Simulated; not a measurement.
# LiPN2: a short molecular-dynamics run

A trajectory of LiPN2, a slab with 16 atoms that was not relaxed first: 40 steps of 1 fs at constant energy, with velocities drawn for 100 K.

Method: DFT PBE, plane waves, PAW, scalar-relativistic, no spin polarisation.

## 1. Starting point

The cell holds 16 atoms (Li4N8P4): a = 4.694 Å, b = 4.850 Å, c = 20.429 Å, α = 90.00°, β = 90.00°, γ = 62.84°.

Structure file:

```xyz
16
Lattice="4.6936 0.0000 0.0000 2.2141 4.3149 0.0000 0.0000 0.0000 20.4288" Properties=species:S:1:pos:R:3 pbc="T T T"
N     2.1668    3.3287    3.0542
N     4.3967    1.3096    7.2285
N     2.4690    3.7648    0.2868
N     4.8261    1.9984    4.2584
N     5.1942    2.2302    1.2032
N     2.8473    0.2238    4.9554
N     2.5154    0.5190    1.6497
N     2.5147    2.8026    5.6052
P     6.0178    3.5880    1.5753
P     3.7227    1.6273    5.5068
P     1.2584    0.9498    0.5464
P     5.9854    3.2483    4.4626
Li    1.5399    0.3179    3.4696
Li    5.9465    2.9051    7.4231
Li    3.6720    2.1067    2.4862
Li    1.3233    0.1074    6.4335
```

## 2. Dynamics

input.yaml

```yaml
crystal:
  lattice:
    - [4.69357, 0.0, 0.0]
    - [2.214097, 4.314882, 0.0]
    - [0.0, 0.0, 20.428752]
  atoms:
    - { symbol: "N", position: [0.097748, 0.771442, 0.149504] }
    - { symbol: "N", position: [0.793582, 0.30351, 0.353841] }
    - { symbol: "N", position: [0.114445, 0.872517, 0.014037] }
    - { symbol: "N", position: [0.809766, 0.463142, 0.208449] }
    - { symbol: "N", position: [0.862853, 0.516864, 0.058898] }
    - { symbol: "N", position: [0.582179, 0.051867, 0.242572] }
    - { symbol: "N", position: [0.479188, 0.120285, 0.080753] }
    - { symbol: "N", position: [0.22938, 0.649511, 0.274377] }
    - { symbol: P, position: [0.889874, 0.831545, 0.077111] }
    - { symbol: P, position: [0.61524, 0.377146, 0.269563] }
    - { symbol: P, position: [0.164268, 0.220131, 0.026746] }
    - { symbol: P, position: [0.920101, 0.75281, 0.218448] }
    - { symbol: Li, position: [0.293332, 0.073667, 0.169839] }
    - { symbol: Li, position: [0.94933, 0.673285, 0.363363] }
    - { symbol: Li, position: [0.552036, 0.48824, 0.121699] }
    - { symbol: Li, position: [0.270194, 0.024898, 0.314924] }
kpoints:
  mp_grid: { grid: [4, 4, 1] }
magnetization:
  spin_polarized: false
scf:
  occupations: { method: cold, width: 0.15 }
hamiltonian:
  pseudopotentials: { kind: paw }
  xc: pbe
basis:
  ecutwfc: 420
md:
  timestep: 1.0
  n_steps: 40
  ensemble: nve
  temperature: 100.0
  initial_velocities: maxwell_boltzmann
  seed: 197056
```

Started as:

```console
$ dft run input.yaml --threads 2 --pin off --max-ram 2560MiB --backend cpu --events-out ev --progress --plain --runs-dir out
```

Q: Predict the outcome of this session. Wanted: temperature, first and last step; temperature, second half; potential energy, second half; largest change of the total energy; mean square displacement, second half.

**Answer**, as computed:

```
                             quantity                            value
                               length                 40 steps of 1 fs
     temperature, first and last step                    100 and 945 K
             temperature, second half  mean 1014 K, from 832 to 1268 K
        potential energy, second half     -112 meV/atom from the start
   largest change of the total energy                    0.61 meV/atom
mean square displacement, second half    Li 0.078, N 0.068, P 0.052 Å²
```

**Reading.** The temperature starts at 100 K and averages 1014 K in the second half, where it ranges from 832 to 1268 K; the start was no minimum (force components up to 4.1 eV/Å), and the potential energy that it sheds (112 meV/atom) turns into motion. The total energy strays from its start by at most 0.61 meV/atom, 0.6 % of the mean kinetic energy, so a step of 1 fs is short enough over this time. The farthest move is 0.56 Å against a mean nearest distance of 1.7 Å: a large displacement, and the run is too short to tell whether atoms leave their places. Averages from a run of 40 fs with 16 atoms are rough.

Cost: the run behind this (16 atoms in its input) needed 7 min (wall time) on 2 threads (processor not recorded). The program was a development build.
